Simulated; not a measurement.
**Calculated Ti-49 nuclear quadrupole resonance for Ti6Ge5**

Cell: a diffraction structure from the COD, ions relaxed with PBE at fixed cell.

```cif
data_structure
_symmetry_space_group_name_H-M 'P 1'
_symmetry_Int_Tables_number 1
_cell_length_a 9.7053
_cell_length_b 9.7053
_cell_length_c 9.7053
_cell_angle_alpha 131.618
_cell_angle_beta 58.748
_cell_angle_gamma 148.720
_cell_volume 352.03
loop_
_atom_site_label
_atom_site_type_symbol
_atom_site_fract_x
_atom_site_fract_y
_atom_site_fract_z
_atom_site_occupancy
Ti1 Ti 0.14165 0.11264 0.25429 1
Ti2 Ti 0.85835 0.88736 0.74571 1
Ti3 Ti 0.64165 0.38736 0.02901 1
Ti4 Ti 0.35835 0.61264 0.97099 1
Ti5 Ti 0.43689 0.24227 0.67916 1
Ti6 Ti 0.56311 0.75773 0.32084 1
Ti7 Ti 0.93689 0.25773 0.19463 1
Ti8 Ti 0.06311 0.74227 0.80537 1
Ti9 Ti 0.05851 0.75000 0.30851 1
Ti10 Ti 0.44149 0.75000 0.69149 1
Ti11 Ti 0.94149 0.25000 0.69149 1
Ti12 Ti 0.55851 0.25000 0.30851 1
Ge13 Ge 0.28886 0.29916 0.58802 1
Ge14 Ge 0.71114 0.70084 0.41198 1
Ge15 Ge 0.78886 0.20084 0.98970 1
Ge16 Ge 0.21114 0.79916 0.01030 1
Ge17 Ge 0.06787 0.40250 0.47037 1
Ge18 Ge 0.93213 0.59750 0.52963 1
Ge19 Ge 0.56787 0.09750 0.66537 1
Ge20 Ge 0.43213 0.90250 0.33463 1
Ge21 Ge 0.75000 0.75000 0.00000 1
Ge22 Ge 0.25000 0.25000 0.00000 1
```

Atom numbers follow the list; atoms alike are taken as one site, whose name carries the number of the first.

Level of theory: DFT, LDA, plane waves and PAW, scalar-relativistic, 420 eV cutoff, Γ-centred 8×8×8 k-points, Fermi–Dirac smearing 0.05 eV.

Ti-49: I = 7/2, Q = 247.0 mb (year-2017 value). Static lattice, zero field.

**Question.** Predict the zero-field Ti-49 lines of each site.

**Answer.** For I = 7/2 and η = 0 the lines are |C_Q|/14 times 1, 2 and 3; η shifts the lowest up most. At large η the states mix, and weaker lines appear at sums of the main ones; lines under 5 % of the strongest are left out.

```tsv
site	atoms	V_zz (10²¹ V/m²)	C_Q (MHz)	η	line frequencies (MHz)
Ti1	1, 2, 3, 4	2.06	12.3	0.50	1.45, 1.62, 2.57, 3.07
Ti5	5, 6, 7, 8	-2.48	-14.8	0.65	1.92, 2.06, 3.03, 3.99
Ti9	9, 10, 11, 12	-2.99	-17.9	0.93	2.37, 3.23, 3.48
```

**Question.** And for ⁴⁷Ti (I = 5/2, Q = 302.0 mb) on Ti9?

**Answer.** C_Q scales with Q to -21.8 MHz, with lines at 5.50, 5.85, 11.3 MHz.

At this cell the LDA pressure is -8 GPa, so with LDA the cell would shrink if it were relaxed. The run finds no gap above 0.1 eV (a metal, or nearly one), so the gradients can move by 10 % or more with the k-mesh.

The run took 2.7 min of wall time (11 min of CPU time) and 4.1 GiB at its peak, on 4 threads of Arm Neoverse V1 (aarch64; 8 cores open to the job, memory cap 8.0 GiB, no GPU), a shared host with a load of 0.6 a core.
